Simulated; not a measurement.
All numbers below come from DFT PBE, scalar-relativistic, plane waves, PAW. Settings: cutoff 420 eV, Γ-centred meshes spaced at most about 0.3 Å⁻¹, and about 0.25 Å⁻¹ or finer for metals (2π included), Gaussian smearing. No spin polarisation.

Temperature and zero-point effects are left out.

Problem. Order these relaxed structures of Sn₃As by energy, lowest first, with the energy over the lowest of them.
A.

```
CELL_PARAMETERS angstrom
2.04697 1.18182 7.47683
-2.04697 1.18182 7.47683
0.00000 -2.36364 7.47683
ATOMIC_POSITIONS crystal
Sn 0.25856 0.25856 0.25856
Sn 0.74144 0.74144 0.74144
Sn 0.50000 0.50000 0.50000
As 0.00000 0.00000 0.00000
```

B.

```
CELL_PARAMETERS angstrom
4.69714 0.00000 0.00000
0.00000 4.69714 0.00000
0.00000 0.00000 4.69714
ATOMIC_POSITIONS crystal
Sn 0.00000 0.50000 0.50000
Sn 0.50000 0.00000 0.50000
Sn 0.50000 0.50000 0.00000
As 0.00000 0.00000 0.00000
```

C.

```
CELL_PARAMETERS angstrom
4.30518 2.48559 3.44327
-4.30518 2.48559 3.44327
0.00000 -4.97119 3.44327
ATOMIC_POSITIONS crystal
Sn 0.75596 0.33077 0.75596
Sn 0.75596 0.75596 0.33077
Sn 0.33077 0.75596 0.75596
Sn 0.24404 0.66923 0.24404
Sn 0.66923 0.24404 0.24404
Sn 0.24404 0.24404 0.66923
As 0.21635 0.21635 0.21635
As 0.78365 0.78365 0.78365
```

D.

```
CELL_PARAMETERS angstrom
5.42570 0.00000 0.00000
-2.71285 4.69880 0.00000
0.00000 0.00000 5.34822
ATOMIC_POSITIONS crystal
Sn 0.33333 0.66667 0.00000
Sn 0.66667 0.33333 0.00000
Sn 0.00000 0.00000 0.50000
As 0.00000 0.00000 0.00000
```

Solution. C (0 meV/atom), A (19 meV/atom), B (134 meV/atom), D (480 meV/atom). Forms: C R-3m; A R-3m; B Cu3Au (L1_2) type, Pm-3m; D Li3N type, P6/mmm. Counting Sn atoms around As (those within 1.25 times the shortest such distance or 1.15 times the sum of covalent radii; a plus sign parts nearer from farther groups; the shortest distance is added where it is long for a bond): C has As 3+3; A has As 6; B has As 12 from 3.3 Å; D has As 2+6. All come from invented guesses.

The k mesh leaves some 4 meV/atom of noise in the energy of each metallic cell. In R-3m at 27.1 Å³/atom, Pm-3m, P6/mmm an odd number of electrons in the primitive cell allows no gap without spin; a larger cell or a magnetic state could open one. Cells relaxed within their symmetry can be saddle points. Some types were kept out of the candidates beforehand, so the set may lack a known form.
